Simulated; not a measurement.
Relaxing BiS2

These are results of DFT PBE, scalar-relativistic, plane waves, PAW, not measurements. Cutoff 420 eV, Γ-centred k mesh, Gaussian smearing, no spin polarisation in the final step.

The start is a random cell of BiS2 with space group Cmcm (No. 63), drawn with lower limits on the distances.

```xyz
6
Lattice="4.3874 -3.6477 0.0000 4.3874 3.6477 0.0000 0.0000 0.0000 4.9982" Properties=species:S:1:pos:R:3 pbc="T T T"
Bi    4.3874    0.2453    1.2496
Bi    4.3874   -0.2453    3.7487
S     2.8371    1.8239    1.2496
S     5.9377    1.8239    1.2496
S     5.9377   -1.8239    3.7487
S     2.8371   -1.8239    3.7487
```

Cell and atoms relax at zero pressure; the relaxation can't lower the symmetry of the start. After a coarse first stage the cell is made exact in the group found at 0.06 Å.

Energies over the elements count from the elements' standard structures at the same level, with no empirical corrections.

Task: What does it relax into?

Result: It keeps Cmcm (No. 63). Conventional cell: a = 8.524 Å, b = 9.023 Å, c = 4.976 Å. Around Bi lie 2 S at 2.56 Å; S has 2 S at 2.54 Å and 1 Bi at 2.56 Å.

```
Bi S
1.0
     4.26190   -4.51156    0.00000
     4.26190    4.51156    0.00000
     0.00000    0.00000    4.97626
Bi S
2 4
Direct
  0.38547 0.61453 0.25000
  0.61453 0.38547 0.75000
  0.97607 0.53225 0.25000
  0.46775 0.02393 0.25000
  0.02393 0.46775 0.75000
  0.53225 0.97607 0.75000
```

Task: What are its volume, energy, density and gap?

Result: The volume per atom is 31.89 Å³. The density is 4.74 g/cm³ and the energy over the elements is 0.20 eV/atom. The gap on the 6×6×8 mesh is 0 eV (a metal).

The final run used a 6×6×8 mesh on its 6-atom cell and 0.10 eV smearing. For metals, differences of a few meV/atom aren't resolved. Spin–orbit coupling is left out. Symmetry constrained the relaxation, so the result can be a saddle point.

Cost: 2 runs of about 6.1 core-minutes in all, on Arm Neoverse V2 (shared hosts).